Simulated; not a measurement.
A relaxation computed with an electronic-structure code, from input to last step.

```yaml
crystal:
  lattice:
    - [5.3375802105, 0.0, 0.0]
    - [0.0, 3.847944212, 0.0]
    - [0.0, 0.0, 5.1360086725]
  atoms:
    - { symbol: Al, position: [0.25, 0.0, 0.25] }
    - { symbol: Al, position: [0.75, 0.0, 0.25] }
    - { symbol: Al, position: [0.25, 0.0, 0.75] }
    - { symbol: Al, position: [0.75, 0.0, 0.75] }
    - { symbol: Si, position: [0.0, 0.1271189224, 0.0916010176] }
    - { symbol: Si, position: [0.5, 0.8728810776, 0.5916010176] }
basis:
  ecutwfc: 420
kpoints:
  mp_grid: { grid: [4, 4, 4] }
hamiltonian:
  xc: pbe
scf:
  occupations: { method: gaussian, width: 0.1 }
  lower_state_search: "off"
output:
  forces: true
  stress: true
  eigenvalues: true
relax:
  adjacent_minimum: "off"
  f_tol: 0.04
  max_steps: 70
  cell: { stress_tol: 0.4 }
```

```bash
dft run input.yaml --threads 1 --pin off --max-ram 2560MiB --backend cpu --events-out ev --progress --plain --runs-dir out
```

These are results of DFT PBE, scalar-relativistic, plane waves, PAW, not measurements.

Of 13 frames 10 are shown, positions in Å and forces in eV/Å; the SCF threshold varies from step to step. Steps run on the plane waves of an earlier cell, with a Pulay correction in the pressure. The basis is chosen afresh for the last frame, the zero of the energies, and at times for earlier ones too; energy and pressure step there, also at an unchanged geometry.

```xyz
6
Lattice="5.3376 0.0000 0.0000 0.0000 3.8479 0.0000 0.0000 0.0000 5.1360" Properties=species:S:1:pos:R:3:forces:R:3 pbc="T T T" step=1 free_energy_over_end_meV_per_atom=4842.53 pressure_GPa=92.22
Al    1.3344    0.0000    1.2840   18.7791   -7.1902   11.2543
Al    4.0032    0.0000    1.2840  -18.7791   -7.1902   11.2543
Al    1.3344    0.0000    3.8520  -18.7791    7.1902   11.2543
Al    4.0032    0.0000    3.8520   18.7791    7.1902   11.2543
Si    0.0000    0.4891    0.4705    0.0000   16.0490  -22.5085
Si    2.6688    3.3588    3.0385    0.0000  -16.0490  -22.5085
6
Lattice="5.5974 0.0000 0.0000 0.0000 3.8606 0.0000 0.0000 0.0000 5.3105" Properties=species:S:1:pos:R:3:forces:R:3 pbc="T T T" step=2 free_energy_over_end_meV_per_atom=2042.51 pressure_GPa=44.24
Al    1.4934   -0.0409    1.3646    6.1799   -3.0263    3.3539
Al    4.1040   -0.0409    1.3646   -6.1799   -3.0263    3.3539
Al    1.3053    0.0409    4.0198   -6.1799    3.0263    3.3539
Al    4.2921    0.0409    4.0198    6.1799    3.0263    3.3539
Si    0.0000    0.6299    0.4125    0.0000    8.6918   -6.7077
Si    2.7987    3.2306    3.0678    0.0000   -8.6918   -6.7077
6
Lattice="5.7659 0.0000 0.0000 0.0000 3.9877 0.0000 0.0000 0.0000 5.4825" Properties=species:S:1:pos:R:3:forces:R:3 pbc="T T T" step=4 free_energy_over_end_meV_per_atom=650.09 pressure_GPa=10.62
Al    1.5876   -0.1682    1.4275   -0.0328   -0.7048   -0.2230
Al    4.1783   -0.1682    1.4275    0.0328   -0.7048   -0.2230
Al    1.2954    0.1682    4.1688    0.0328    0.7048   -0.2230
Al    4.4705    0.1682    4.1688   -0.0328    0.7048   -0.2230
Si    0.0000    1.0523    0.3884    0.0000    3.7934    0.4460
Si    2.8829    2.9354    3.1296    0.0000   -3.7934    0.4460
6
Lattice="5.6042 0.0000 0.0000 0.0000 3.9526 0.0000 0.0000 0.0000 5.4507" Properties=species:S:1:pos:R:3:forces:R:3 pbc="T T T" step=5 free_energy_over_end_meV_per_atom=396.11 pressure_GPa=6.35
Al    1.5084   -0.2867    1.4169   -0.9809   -0.4345   -0.6956
Al    4.0958   -0.2867    1.4169    0.9809   -0.4345   -0.6956
Al    1.2937    0.2867    4.1423    0.9809    0.4345   -0.6956
Al    4.3105    0.2867    4.1423   -0.9809    0.4345   -0.6956
Si    0.0000    1.2484    0.3908    0.0000    3.1842    1.3913
Si    2.8021    2.7042    3.1161    0.0000   -3.1842    1.3913
6
Lattice="5.4737 0.0000 0.0000 0.0000 3.9392 0.0000 0.0000 0.0000 5.4244" Properties=species:S:1:pos:R:3:forces:R:3 pbc="T T T" step=6 free_energy_over_end_meV_per_atom=206.27 pressure_GPa=3.29
Al    1.4431   -0.3850    1.4069   -1.1561    0.0561   -0.7703
Al    4.0306   -0.3850    1.4069    1.1561    0.0561   -0.7703
Al    1.2937    0.3850    4.1192    1.1561   -0.0561   -0.7703
Al    4.1800    0.3850    4.1192   -1.1561   -0.0561   -0.7703
Si    0.0000    1.4432    0.3952    0.0000    1.7648    1.5406
Si    2.7368    2.4960    3.1074    0.0000   -1.7648    1.5406
6
Lattice="5.5476 0.0000 0.0000 0.0000 3.6549 0.0000 0.0000 0.0000 5.5998" Properties=species:S:1:pos:R:3:forces:R:3 pbc="T T T" step=8 free_energy_over_end_meV_per_atom=54.48 pressure_GPa=-0.60
Al    1.4308   -0.1675    1.4958   -0.1624    0.3098    0.1262
Al    4.1168   -0.1675    1.4958    0.1624    0.3098    0.1262
Al    1.3430    0.1675    4.2957    0.1624   -0.3098    0.1262
Al    4.2046    0.1675    4.2957   -0.1624   -0.3098    0.1262
Si    0.0000    1.7098    0.3212    0.0000    0.2626   -0.2524
Si    2.7738    1.9451    3.1212    0.0000   -0.2626   -0.2524
6
Lattice="5.5768 0.0000 0.0000 0.0000 3.5679 0.0000 0.0000 0.0000 5.6543" Properties=species:S:1:pos:R:3:forces:R:3 pbc="T T T" step=9 free_energy_over_end_meV_per_atom=27.67 pressure_GPa=-1.39
Al    1.4236   -0.0013    1.5561   -0.0600    0.0355    0.1071
Al    4.1532   -0.0013    1.5561    0.0600    0.0355    0.1071
Al    1.3648    0.0013    4.3832    0.0600   -0.0355    0.1071
Al    4.2121    0.0013    4.3832   -0.0600   -0.0355    0.1071
Si    0.0000    1.8337    0.2329    0.0000   -0.3973   -0.2141
Si    2.7884    1.7342    3.0601    0.0000    0.3973   -0.2141
6
Lattice="5.4711 0.0000 0.0000 0.0000 3.6796 0.0000 0.0000 0.0000 5.5157" Properties=species:S:1:pos:R:3:forces:R:3 pbc="T T T" step=10 free_energy_over_end_meV_per_atom=2.17 pressure_GPa=-0.25
Al    1.3712   -0.0002    1.5447   -0.0212    0.0005    0.0088
Al    4.0999   -0.0002    1.5447    0.0212    0.0005    0.0088
Al    1.3644    0.0002    4.3025    0.0212   -0.0005    0.0088
Al    4.1067    0.0002    4.3025   -0.0212   -0.0005    0.0088
Si    0.0000    1.8386    0.1737    0.0000    0.0099   -0.0176
Si    2.7355    1.8410    2.9316    0.0000   -0.0099   -0.0176
6
Lattice="5.4293 0.0000 0.0000 0.0000 3.7187 0.0000 0.0000 0.0000 5.4770" Properties=species:S:1:pos:R:3:forces:R:3 pbc="T T T" step=12 free_energy_over_end_meV_per_atom=0.55 pressure_GPa=0.08
Al    1.3573    0.0002    1.5365   -0.0002   -0.0006   -0.0001
Al    4.0719    0.0002    1.5365    0.0002   -0.0006   -0.0001
Al    1.3573   -0.0002    4.2750    0.0002    0.0006   -0.0001
Al    4.0720   -0.0002    4.2750   -0.0002    0.0006   -0.0001
Si    0.0000    1.8596    0.1672    0.0000   -0.0019    0.0002
Si    2.7146    1.8591    2.9057    0.0000    0.0019    0.0002
6
Lattice="5.4293 0.0000 0.0000 0.0000 3.7187 0.0000 0.0000 0.0000 5.4770" Properties=species:S:1:pos:R:3:forces:R:3 pbc="T T T" step=13 free_energy_over_end_meV_per_atom=0.00 pressure_GPa=0.10
Al    1.3573    0.0002    1.5365   -0.0002   -0.0006   -0.0001
Al    4.0719    0.0002    1.5365    0.0002   -0.0006   -0.0001
Al    1.3573   -0.0002    4.2750    0.0002    0.0006   -0.0001
Al    4.0720   -0.0002    4.2750   -0.0002    0.0006   -0.0001
Si    0.0000    1.8596    0.1672    0.0000   -0.0019    0.0002
Si    2.7146    1.8591    2.9057    0.0000    0.0019    0.0002
```

The start is a random arrangement. At the end the space group is Cmmm (tolerance 0.05 Å).

Time: 69 s on 1 thread of Arm Neoverse V1, on a shared host, peak memory 0.33 GiB.

The k mesh is coarse.